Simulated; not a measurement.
## Mo₂N under compression: one row to predict

The cell was found from a structure generator's guess, not taken from experiment.

All numbers below come from DFT PBE, scalar-relativistic, plane waves, PAW. Plane waves to 420 eV, a 16×16×12 mesh through Γ for the 3-atom cell and 0.10 eV Gaussian smearing; no spin polarisation.

```cif
data_structure
_symmetry_space_group_name_H-M 'P 1'
_symmetry_Int_Tables_number 1
_cell_length_a 2.9735
_cell_length_b 2.9735
_cell_length_c 4.1743
_cell_angle_alpha 90.000
_cell_angle_beta 90.000
_cell_angle_gamma 90.000
_cell_volume 36.91
loop_
_atom_site_label
_atom_site_type_symbol
_atom_site_fract_x
_atom_site_fract_y
_atom_site_fract_z
_atom_site_occupancy
Mo1 Mo 0.00000 0.00000 0.00000 1
Mo2 Mo 0.50000 0.50000 0.50000 1
N1 N 0.50000 0.50000 0.00000 1
```

The cell was set to several volumes, with shape and atoms relaxed at each where symmetry leaves them free. Pressure is positive in compression, and energies count from the lowest row. No row has a gap on its mesh.

```tsv
row	V (Å³/atom)	P (GPa)	ΔE (meV/atom)
1	10.827	51.57	211.7
2	11.196	35.36	112.1
3	11.565	?	?
4	11.934	9.93	11.1
5	12.303	0.03	0.0
6	12.672	-8.38	10.0
7	13.041	-15.50	37.8
8	13.533	-23.32	98.0
```

Question: Find B = −V·ΔP/ΔV from rows 4 and 6 and from rows 1 and 2, and from the two its slope B′ and its value B0 at zero pressure.

Answer: Rows 4 and 6 give −(11.934 + 12.672)/2 × (-8.38 − (9.93))/(12.672 − 11.934) = 305.2 GPa at a mean pressure of 0.77 GPa. Rows 1 and 2 give −(10.827 + 11.196)/2 × (35.36 − (51.57))/(11.196 − 10.827) = 483.7 GPa at a mean pressure of 43.47 GPa. So B′ = (483.7 − 305.2)/(43.47 − (0.77)) = 4.18 and B0 = 305.2 − 4.18 × (0.77) = 302.0 GPa. A third-order Birch–Murnaghan fit to all the energies gives B0 = 303.5 GPa and B′ = 4.4.

Question: Estimate the pressure and energy of row 3.

Answer: From row 5, V0 = 12.303 × (1 + (0.03)/302.0) = 12.304 Å³/atom. Murnaghan's form P = (B0/B′)·[(V0/V)^B′ − 1] gives (302.0/4.18) × [(12.304/11.565)^4.18 − 1] = 21.35 GPa; the computed pressure is 21.61 GPa, so the estimate is off by -0.26 GPa. The work of compression from row 4, with the mean of the two pressures, gives ΔE = 11.1 + (21.35 + 9.93)/2 × (11.934 − 11.565)/160.2 × 1000 = 47.1 meV/atom (1 eV/Å³ = 160.2 GPa); the computed value is 47.0 meV/atom.

All volumes keep the k mesh of the relaxed cell. A later test with randomly moved atoms came back to the same energy, though modes that don't fit the test's cell weren't probed.

Wall time of the runs with 3 atoms in the input, where recorded: PBE cell relaxation, 26 s; PBE fixed-volume relaxation (7 runs), 33 to 47 s each. They ran on one thread of Arm Neoverse V2. Launch command: `dft run input.yaml --threads 1 --pin off --max-ram 3072MiB --backend cpu --events-out ev --progress --plain --runs-dir out`. The times give a sense of scale, and aren't a controlled comparison. The hosts were shared with other jobs. The program was a development build.
